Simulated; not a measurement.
## What a trial cell of Te₂P relaxes into

Level of theory: DFT PBE, scalar-relativistic, plane waves, PAW. Cutoff 420 eV, Γ-centred k mesh, Gaussian smearing, no spin polarisation in the final step.

Te₂P was placed on the sites of a reported CrCl2 cell (Pnnm, No. 58), with P in place of Cr, Te in place of Cl, at a guessed volume.

```
CELL_PARAMETERS angstrom
6.50483 0.00000 0.00000
0.00000 7.21259 0.00000
0.00000 0.00000 3.79793
ATOMIC_POSITIONS crystal
Te 0.27800 0.36200 0.00000
Te 0.72200 0.63800 0.00000
Te 0.77800 0.13800 0.50000
Te 0.22200 0.86200 0.50000
P 0.00000 0.00000 0.00000
P 0.50000 0.50000 0.50000
```

Cell and atoms relax at zero pressure; the relaxation can't lower the symmetry of the start. After a coarse first stage the cell is made exact in the group found at 0.06 Å.

Formation energies are uncorrected and refer to the elements' standard structures at the same level.

(1) What does it relax into?

(2) What are its volume, energy, density and gap?

Answers

(1) It keeps Pnnm (No. 58). The result has the CaCl2 structure. Conventional cell: a = 6.260 Å, b = 6.707 Å, c = 3.898 Å. Te has 3 P at 2.79–2.82 Å; P is coordinated by 6 Te at 2.79–2.82 Å.

```cif
data_structure
_symmetry_space_group_name_H-M 'Pnnm'
_symmetry_Int_Tables_number 58
_cell_length_a 6.2603
_cell_length_b 6.7067
_cell_length_c 3.8980
_cell_angle_alpha 90.000
_cell_angle_beta 90.000
_cell_angle_gamma 90.000
_cell_volume 163.66
loop_
_atom_site_label
_atom_site_type_symbol
_atom_site_symmetry_multiplicity
_atom_site_Wyckoff_symbol
_atom_site_fract_x
_atom_site_fract_y
_atom_site_fract_z
_atom_site_occupancy
Te1 Te 4 g 0.38171 0.22454 0.00000 1
P1 P 2 a 0.00000 0.00000 0.00000 1
```

(2) The volume per atom is 27.28 Å³ and the density is 5.81 g/cm³. The energy over the elements is 0.31 eV/atom. The gap on the 6×6×10 mesh is 0 eV (a metal).

The final run used a 6×6×10 mesh on its 6-atom cell and 0.10 eV smearing. For metals, differences of a few meV/atom aren't resolved. Spin–orbit coupling is left out. Symmetry constrained the relaxation, so the result can be a saddle point.

Cost: 5 timed runs behind this (inputs of 3 to 6 atoms) took 5.6 s to 4.9 min of wall time each (median 17 s), on one thread (processor not recorded). Of these: PBE single point, 17 s; PBE cell relaxation (2 runs), 1.8 to 4.9 min each. Each time covers all that its run computed. The program was a development build.
